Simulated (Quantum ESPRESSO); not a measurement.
An input for Quantum ESPRESSO 7.5 (PtRh):

File pw.in:

```
&CONTROL
  calculation = 'scf'
  prefix = 'pwscf'
  outdir = './tmp'
  pseudo_dir = './pseudo'
  tprnfor = .true.
  tstress = .true.
  disk_io = 'low'
/
&SYSTEM
  ibrav = 0
  nat = 2
  ntyp = 2
  ecutwfc = 36
  ecutrho = 216
  nbnd = 21
  input_dft = 'revpbe'
  occupations = 'smearing'
  smearing = 'fd'
  degauss = 0.01469973
  vdw_corr = 'grimme-d3'
  dftd3_version = 6
/
&ELECTRONS
  conv_thr = 1d-22
  electron_maxstep = 80
  mixing_beta = 0.5
/
ATOMIC_SPECIES
Rh   102.9055 Rh.LDA_PW-JTH.UPF
Pt   195.0840 Pt.LDA_PW-JTH.UPF
CELL_PARAMETERS angstrom
   0.0000000000    2.4348554400    2.4348554400
   2.4348554400    0.0000000000    2.4348554400
   2.4348554400    2.4348554400    0.0000000000
ATOMIC_POSITIONS crystal
Rh     0.5000000000    0.5000000000    0.5000000000
Pt     0.0000000000    0.0000000000    0.0000000000
K_POINTS automatic
9 9 9 0 0 0
```

Potentials or basis: JTH 2.0 LDA.

Run with:

```bash
$ OMP_NUM_THREADS=1 pw.x -in pw.in > pw.out
```

What does the program do with it?

The run stopped without a result. It printed:

pw.out:

```text
This program is part of the open-source Quantum ESPRESSO suite
     for quantum simulation of materials; please cite
         "P. Giannozzi et al., J. Phys.:Condens. Matter 21 395502 (2009);
         "P. Giannozzi et al., J. Phys.:Condens. Matter 29 465901 (2017);
         "P. Giannozzi et al., J. Chem. Phys. 152 154105 (2020);
     in publications or presentations arising from this work. More details at

     file Rh.LDA_PW-JTH.UPF: wavefunction(s)  4P 0P 4D 0D renormalized
     file Pt.LDA_PW-JTH.UPF: wavefunction(s)  6S 0S 6P 0P 5D 0D renormalized

     IMPORTANT: XC functional enforced from input :
     Exchange-correlation= REVPBE
                           (   1   4   4   4   0   0   0)
     Any further DFT definition will be discarded
     Please, verify this is what you really want

 program stopped due to: functional name unknown
STOP must stop!
```

Cost: the Quantum ESPRESSO run behind this (2 atoms in its input) lasted 0.15 s of wall time on one thread of Intel Xeon 6975P-C (Granite Rapids). The host was shared with other jobs, which can slow a run.
